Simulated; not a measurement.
LiBH4: rattling a relaxed structure

The structure comes from a generated guess, relaxed at this level; another structure or a mixture of phases may lie lower.

Computed with DFT PBE, scalar-relativistic, plane waves, PAW. Plane waves to 420 eV, a k mesh through Γ of 6×6×4 on the computed 12-atom cell and Gaussian smearing (0.02 eV); no spin polarisation.

The cell below (12 atoms, space group P6_3mc (No. 186)) is relaxed within its symmetry.

```cif
data_structure
_symmetry_space_group_name_H-M 'P 1'
_symmetry_Int_Tables_number 1
_cell_length_a 4.9289
_cell_length_b 4.9289
_cell_length_c 7.8786
_cell_angle_alpha 90.000
_cell_angle_beta 90.000
_cell_angle_gamma 120.000
_cell_volume 165.76
loop_
_atom_site_label
_atom_site_type_symbol
_atom_site_fract_x
_atom_site_fract_y
_atom_site_fract_z
_atom_site_occupancy
Li1 Li 0.33333 0.66667 0.93180 1
Li2 Li 0.66667 0.33333 0.43180 1
B1 B 0.66667 0.33333 0.05028 1
B2 B 0.33333 0.66667 0.55028 1
H1 H 0.93493 0.46746 0.99797 1
H2 H 0.53254 0.46746 0.99797 1
H3 H 0.53254 0.06507 0.99797 1
H4 H 0.33333 0.66667 0.70471 1
H5 H 0.66667 0.33333 0.20471 1
H6 H 0.46746 0.93493 0.49797 1
H7 H 0.46746 0.53254 0.49797 1
H8 H 0.06507 0.53254 0.49797 1
```

For the test it was strained at random (σ = 1.5 % a component), the atoms were moved at random (σ = 0.15 Å), and all was relaxed again on a coarse 3×3×2 mesh (in the run’s order of axes) with 0.10 eV smearing, with no symmetry imposed.

Task: Does it come back?

Result: It doesn't return. The energy falls by 79 meV/atom on that mesh, the volume changes by -38.3 %, and the end has space group Cc (No. 9) at a loose tolerance. Relaxed again on a 6×6×4 mesh with 0.02 eV smearing, the new structure lies 80 meV/atom below the first (mesh in the axes of the run's cell; the cell below is made exact in the group named). Space group Cc (No. 9), monoclinic, a = 4.161 Å, b = 7.423 Å, c = 6.696 Å, β = 99.2°. Li is surrounded by 8 H at 1.97–2.28 Å, 1 B at 2.32 Å and 2 B at 2.47–2.50 Å; around B lie 4 H at 1.22–1.23 Å, 1 Li at 2.32 Å and 2 Li at 2.47–2.50 Å; around H on its first site lie 1 B at 1.22 Å, 3 H at 2.01–2.03 Å and 2 Li at 2.12–2.19 Å; H on its second site has 1 B at 1.23 Å, 3 H at 1.97–2.03 Å, 1 Li at 1.99 Å and 1 Li at 2.27 Å; 2 more sites not described.

```cif
data_structure
_symmetry_space_group_name_H-M 'Cc'
_symmetry_Int_Tables_number 9
_cell_length_a 4.1610
_cell_length_b 7.4231
_cell_length_c 6.6963
_cell_angle_alpha 90.000
_cell_angle_beta 99.222
_cell_angle_gamma 90.000
_cell_volume 204.16
loop_
_atom_site_label
_atom_site_type_symbol
_atom_site_symmetry_multiplicity
_atom_site_Wyckoff_symbol
_atom_site_fract_x
_atom_site_fract_y
_atom_site_fract_z
_atom_site_occupancy
Li1 Li 4 a 0.56050 0.14192 0.92773 1
B1 B 4 a 0.99022 0.33233 0.05057 1
H1 H 4 a 0.20355 0.43098 0.13700 1
H2 H 4 a 0.82636 0.40705 0.90569 1
H3 H 4 a 0.10749 0.19488 0.99170 1
H4 H 4 a 0.30308 0.21191 0.66650 1
```

Wall times with 12 atoms in the input, where recorded: PBE single point, 2.1 s; PBE cell relaxation (3 runs), 29 s to 1.8 min each. They ran on one thread of Arm Neoverse V1. Launch command: `dft run input.yaml --threads 1 --pin off --max-ram 2560MiB --backend cpu --events-out ev --progress --plain --runs-dir out`. This isn't a like-for-like benchmark. The hosts were shared, so the times are rough. The program was a development build.
